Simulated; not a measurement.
Level of theory: DFT PBE, scalar-relativistic, plane waves, PAW. All cells share a 420 eV cutoff and Γ-centred k meshes spaced at most about 0.3 Å⁻¹ (2π included). No spin polarisation.

Temperature and zero-point effects are left out.

Two forms of C2N3 were relaxed alike.

1. Space group P6/mmm (No. 191), hexagonal, a = 7.192 Å, c = 7.855 Å. C has 1 N at 1.17 Å and 1 C at 1.37 Å; N on a site of symmetry 6mm is surrounded by 1 N at 1.10 Å; N on a site of symmetry 3m is surrounded by 1 C at 1.17 Å.

2. Space group Cmmm (No. 65), orthorhombic, a = 10.106 Å, b = 16.116 Å, c = 5.875 Å. C on its first site is surrounded by 1 N at 1.16 Å and 1 C at 1.43 Å; C on its second site has 2 N at 1.35 Å and 1 C at 1.43 Å; around N on a site of symmetry m2m lies 1 C at 1.16 Å; around N on a site of symmetry m lie 1 N at 1.32 Å and 1 C at 1.35 Å.

Question: Which form is favoured at zero pressure, and by what margin per atom?

Answer: Cell 1 is lower, by 132 meV/atom. Cell 1 has space group P6/mmm (No. 191), 35.2 Å³/atom and a gap of 5.24 eV on its mesh; cell 2 has space group Cmmm (No. 65), 47.8 Å³/atom and a gap of 1.52 eV. Counting N atoms around C (those within 1.25 times the shortest such distance or 1.15 times the sum of covalent radii, 1.27 where that leaves under three; a slash parts the counts of unlike sites), cell 1 has C 1 and cell 2 has C 1/2. Cell 1 holds C–C pairs (shortest 1.37 Å) and N–N pairs as short as in free N₂ molecules (shortest 1.10 Å); cell 2 holds C–C pairs (shortest 1.43 Å) and N–N pairs (shortest 1.32 Å). Even the lower one lies +0.59 eV/atom against the reference forms of the elements (uncorrected), so neither is stable at this level. Both come from invented guesses. The lowest form computed isn't among them: it has space group C2 (No. 5), 35.1 Å³/atom and lies 30 meV/atom below the best shown.

Weakly bound directions are ill-defined at this level, which has no dispersion term (P6/mmm, Cmmm), and this can change margins and order among such cells. Kohn–Sham gaps at this level usually fall short of measured ones. Cells relaxed within their symmetry can be saddle points. Some structure types and database cells were kept out of the candidates from the start, so a known form may be missing.
